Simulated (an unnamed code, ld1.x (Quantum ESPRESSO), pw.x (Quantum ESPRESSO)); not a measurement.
## Sc (Z = 21): does the ultrasoft potential hold in the solid?

Sc (Z = 21), ultrasoft, made with ld1.x (Quantum ESPRESSO) 7.5 (PBEsol, scalar-relativistic). Core [Ne], reference 3s2 3p6 3d2 4s1 4p0. Waves: 3s (bound): rcut 1.45, rcutus 1.65 bohr; 4s (bound): rcut 1.45, rcutus 1.65 bohr; 3p (bound): rcut 1.95, rcutus 2.30 bohr; 4p (bound, empty): rcut 1.95, rcutus 2.30 bohr; 3d (bound): rcut 2.30, rcutus 3.20 bohr; 3d channel at 0.65 Ry: rcut 2.30, rcutus 3.20 bohr. Local part: all-electron potential smoothed inside 2.85 bohr (lloc = -1). Core correction: a·sin(br)/r model core inside 1.35 bohr. Augmentation charge: PSQ, radius 1.40 bohr.

Atomic tests: cutoffs needed: 21 Ry and 35 Ry (the cutoffs (Ry, on a coarse ladder) from which the occupation-weighted sum of valence levels, in a spherical-Bessel basis at the reference potential, stays within 10 and 1 mRy of its value at 400 Ry); ghost test: no extra level below or beside the all-electron valence levels (s, p, d, f tested) (spherical-Bessel basis up to 400 Ry, 20 bohr box); configuration tests: test run stopped at test 1 of 7 (negative rho).

Crystal test: bcc Sc in pw.x 7.5, no spin, 13³ k-points, Fermi–Dirac smearing 0.01 Ry, cutoffs 45/360 Ry. The reference is all-electron LAPW (unnamed code) with the same functional, mesh and smearing; V0 and B0 come from Birch–Murnaghan fits to the pressures at five volumes. Errors are pseudo minus all-electron; Δ is the rms difference of the E(V) curves that follow from these fits, minima aligned, over ±6 % about the mean V0. Mesh and smearing are coarse, so the numbers serve the comparison and aren't converged zero-temperature values; the lattice is a test structure that the element need not adopt.

All-electron: a0 = 3.635 Å (V0 = 24.01 Å³/atom), B0 = 54.6 GPa.

Task: How far does the potential miss the all-electron equation of state?

Result: mean pressure error (GPa): +1.49; a0 (Å): 3.666; a0 error (%): +0.86; B0 error (%): +0.3; Δ (meV/atom): 7.5. The largest radius (3.20 bohr) exceeds half the bond length (2.97 bohr), so the spheres overlap, which is one possible source of error among others. This is a poor potential for the solid. Atomic configuration tests: test run stopped at test 1 of 7 (negative rho).

```csv
V (Å³/atom),P all-electron (GPa),P pseudo (GPa)
22.786,3.09,4.86
23.385,1.49,3.10
23.985,0.05,1.52
24.585,-1.25,0.10
25.184,-2.42,-1.17
```

Task: At the middle volume, how do free energy and pressure move when the wave cutoff is lowered (ecutrho held at 360 Ry)?

Result:

| cutoff (Ry) | shift of F (meV/atom) | shift of P (GPa) |
| --- | --- | --- |
| 20 | +486.8 | -11.76 |
| 27 | +44.2 | -0.71 |
| 36 | +12.1 | -0.44 |

The run at the middle volume (84 k-points, 14 iterations) took about 16 s on one core of a shared host (Intel(R) Xeon(R) Platinum 8488C, 192 threads, 1488 GiB, load 67).
